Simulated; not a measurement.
Li2ScS2: from a guess to a relaxed structure

The calculation used DFT PBE, scalar-relativistic, plane waves, PAW. Cutoff 420 eV, Gaussian smearing, Γ-centred meshes. Cell and atoms relax first on a coarse mesh, the cell is then made exact in the group found at 0.06 to 0.08 Å, and last on a converged mesh; the steps can't lower the symmetry of their start. No spin polarisation.

Recipe of this trial structure of Li2ScS2: random cell by space group and Wyckoff sites (R-3m, No. 166). The dimensions are guesses.

Space group R-3m:H (No. 166). a = 4.266 Å, b = 4.266 Å, c = 18.796 Å, α = 90.00°, β = 90.00°, γ = 120.00°
| atom | site | symmetry | x | y | z |
| --- | --- | --- | --- | --- | --- |
| Li | 6c | 3m | 0.6667 | 0.3333 | 0.7503 |
| Sc | 3a | -3m | 0.0000 | 0.0000 | 0.0000 |
| S | 6c | 3m | 0.3333 | 0.6667 | 0.9709 |

Energies over the elements count from the elements' standard structures at the same level, with no fitted energy shifts.

Problem. Describe the relaxed structure.

Solution. The symmetry stays R-3m (No. 166). The volume per atom grows by 6.7 %, from 19.7 to 21.1 Å³. The shortest distance goes from 2.12 Å (Li–S) to 2.39 Å (Li–S). The ratio c/a of the conventional cell changes by a factor of 1.66. Conventional cell: a = 3.679 Å, c = 26.957 Å. Li is surrounded by 3 S at 2.39 Å; around Sc lie 6 S at 2.62 Å; around S lie 3 Li at 2.39 Å and 3 Sc at 2.62 Å.

```
Li Sc S
1.0
     1.83960    1.06209    8.98579
    -1.83960    1.06209    8.98579
     0.00000   -2.12418    8.98579
Li Sc S
2 1 2
Direct
  0.43087 0.43087 0.43087
  0.56913 0.56913 0.56913
  0.00000 0.00000 0.00000
  0.27624 0.27624 0.27624
  0.72376 0.72376 0.72376
```

Problem. How does it come out in energy, and is it a metal?

Solution. The energy over the elements is −1.43 eV/atom. The gap on the 12×12×12 mesh of the 5-atom cell is 0 eV (a metal).

The last run used Gaussian smearing of 0.10 eV. Weakly bound directions are ill-defined at this level, which has no dispersion term. An odd number of electrons in the primitive cell allows no gap without spin; a larger cell or a magnetic state could open one. The reference form of S is held partly by dispersion forces, which this level lacks. A later test with randomly moved atoms came back to the same energy, though modes that don't fit the test's cell weren't probed. Another cell of the same search, in P-3m1, lies 60 meV/atom lower, so this cell isn't the stable form at this level.

Wall times with 5 atoms in the input, where recorded: PBE single point, 15 s; PBE cell relaxation (3 runs), 32 to 71 s each. They ran on one thread of Intel Xeon Platinum 8375C (Ice Lake). Launch command: `dft run input.yaml --threads 1 --pin off --max-ram 2560MiB --backend cpu --events-out ev --progress --plain --runs-dir out`. Each time covers all that its run computed. The hosts were shared, and the program was a development build.
